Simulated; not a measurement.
A series in volume per atom on TeO₂

Results calculated with an electronic-structure code, not measured. Plane-wave density functional theory, PAW datasets, Gaussian smearing 0.05 eV: Kohn-Sham gaps of one periodic cell over its k-point mesh and, where one was run, its band path; band edges are those on the mesh.

Cell of the first row (space group Fm-3m, No. 225):
```
TeO2
1.0
      0.0000     2.6259     2.6259
      2.6259     0.0000     2.6259
      2.6259     2.6259     0.0000
Te O
1 2
Direct
  0.00000 0.00000 0.00000
  0.25000 0.25000 0.25000
  0.75000 0.75000 0.75000
```

Settings of every row: paw set soft_2; functional PBEsol; spin treatment none; moment partition spheres; spin axis none; wave cutoff 420 eV; k mesh 10x10x10; SCF start atoms; lower state search light; symmetry use detected.

Atom first moment, atom hubbard u: 0 on all atoms.

Limits: no spin-orbit coupling, which shifts bands and narrows gaps of heavy elements; semilocal functionals tend to give too small a gap; the cell comes from a prototype or a list of computed structures and needn't be the stable phase.

Limits of some rows: a displaced or strained cell of this compound lies below its relaxed cell (row 1, 2, 3, 4, 5, 7, 8, 9).

```csv
row,volume per atom (Å³),band gap (eV),direct gap (eV)
1,12.071,0.71,2.693
2,12.323,0.719,2.659
3,12.538,0.725,2.615
4,12.574,0.726,2.591
5,12.826,0.731,2.433
6,13.019,0.734,2.318
7,13.077,0.735,2.284
8,13.477,?,?
9,14.974,0.658,1.382
```

Question: what band gap should row 8 give?

Worked fit of band gap. Take t = volume per atom − 13, in Å³. The shown rows have t = -0.929, -0.677, -0.462, -0.426, -0.174, 0.019, 0.077, 1.974. Least squares give band gap = 0.7334 + 0.00573 × t − 0.02221 × t² eV; a straight line predicts inner rows, each left out in turn, worse (root mean square 0.015 against 0.0011 eV). The rows lie off it by 0.001, 0.000, -0.001, -0.001, -0.001, 0.000, 0.001, 0.000. The withheld row has t = 0.477, so the fit gives 0.7334 + 0.00573 × (0.477) − 0.02221 × (0.477)² = 0.731 eV.

The calculation gave 0.738 eV. The fit lies 0.007 eV (8.8 % of the column's range) below it; its largest miss of a shown row is 0.001 eV.

The other values of row 8: direct gap 2.063 eV.

Cost: 9 timed runs behind this (PBEsol single point; inputs of 3 atoms) took 1.1 to 1.5 s of wall time each (median 1.1 s), on 2 to 4 threads of Arm Neoverse V1 (where recorded). Launch command of the longest: `dft run input.yaml --threads 2 --pin off --max-ram 2662MiB --backend cpu --events-out ev --progress --plain --runs-dir out`. Some hosts were shared with other jobs. The program was a development build.
